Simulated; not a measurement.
# LaNi2Si2 (ThCr2Si2 type): other levels of theory at one geometry

An exercise on one series of results from a longer session: the logs are not shown, and one member is left open.

Program: an electronic-structure code. Level of theory: DFT at several levels, plane waves, PAW. These are calculated values, not measurements.

## The structure to begin with

The structure is tetragonal, space group I4/mmm (No. 139). The conventional cell has a = 4.119 Å, b = 4.119 Å, c = 9.690 Å, α = 90.00°, β = 90.00°, γ = 90.00°. La (site symmetry 4/mmm) is surrounded by 8 Ni at 3.18 Å and 10 Si at 3.18 to 3.56 Å. Ni (site symmetry -4m2) is surrounded by 4 Si at 2.35 Å. Around Si (site symmetry 4mm) lie 4 Ni at 2.35 Å and 1 Si at 2.58 Å and 4 La at 3.18 Å.

Structure file:

```xyz
5
Lattice="-2.0595 2.0595 4.8452 2.0595 -2.0595 4.8452 2.0595 2.0595 -4.8452" Properties=species:S:1:pos:R:3 pbc="T T T"
La    0.0000    0.0000    0.0000
Ni    0.0000    2.0595    2.4226
Ni    2.0595    0.0000    2.4226
Si    0.0000    0.0000    3.5574
Si    0.0000    0.0000    6.1330
```

This cell comes from an earlier session at PBE: 16.441 Å³/atom at 0.02 GPa, on a 10×10×10 mesh, metallic, no moment left.

Levels to run: PBE+SOC, moments along [001]; r²SCAN; PBEsol; LDA. Hardware: 4 threads of Arm Neoverse V1, shared host.

The first run:

input.yaml

```yaml
crystal:
  lattice:
    - [-2.0595336097, 2.0595336097, 4.8452063868]
    - [2.0595336097, -2.0595336097, 4.8452063868]
    - [2.0595336097, 2.0595336097, -4.8452063868]
  atoms:
    - { symbol: La, position: [0.0, 0.0, 0.0] }
    - { symbol: Ni, position: [0.75, 0.25, 0.5], spin: 0.8, spin_axis: [0.0, 0.0, 1.0] }
    - { symbol: Ni, position: [0.25, 0.75, 0.5], spin: 0.8, spin_axis: [0.0, 0.0, 1.0] }
    - { symbol: Si, position: [0.3671033456, 0.3671033456, 0.0] }
    - { symbol: Si, position: [0.6328966544, 0.6328966544, 0.0] }
basis:
  ecutwfc: 420
  ecutrho_ratio: 4
kpoints:
  mp_grid: { grid: [10, 10, 10] }
hamiltonian:
  xc: pbe
scf:
  occupations: { method: gaussian, width: 0.05 }
output:
  forces: true
  stress: true
  eigenvalues: true
  populations: true
  hubbard: { sites: [{ species: La, l: f }] }
  dos: { projected: true, de: 0.02 }
  write_density: true
  write_potential: true
  elf: true
  volumetric_format: npy
magnetization:
  noncollinear: true
  spin_orbit: true
```

The run is started by

```sh
$ dft run input.yaml --threads 4 --pin off --max-ram 8192MiB --backend cpu --events-out ev --progress --plain --runs-dir out
```

Steps of the session up to this table: PBE+SOC, moments along [001]; r²SCAN; PBEsol; LDA.

One table of the session follows, with a row left open; its other results are not shown here.

| level | pressure (GPa) |
| --- | --- |
| PBE | 0.0 |
| LDA | ? |
| PBEsol | -4.6 |
| PBE+SOC, moments along [001] | 0.0 |
| r²SCAN | -1.7 |

Q: Estimate the row for LDA from the others.

**Answer.** pressure (GPa): -7.8. In the column «pressure (GPa)» it is the lowest.

The pressure runs from -7.8 GPa (LDA) to 0.0 GPa (PBE); a negative pressure means that level wants a smaller cell, a positive one a larger cell. Total energies of different levels have different zeros and can't be compared.

To keep in mind: Warnings in the runs' records: seeded moment not kept, stress scf threshold loose, stability check not made.

Cost: 5 timed runs behind this (inputs of 5 atoms) took 14 s to 2.4 min of wall time each (median 57 s), on 4 threads of Arm Neoverse V1. Of these: LDA single point, 14 s; PBEsol single point, 16 s; r2SCAN single point, 65 s; PBE single point with spin-orbit coupling, 2.4 min. Each time covers all that its run computed. The machines were shared, and the program was a development build.
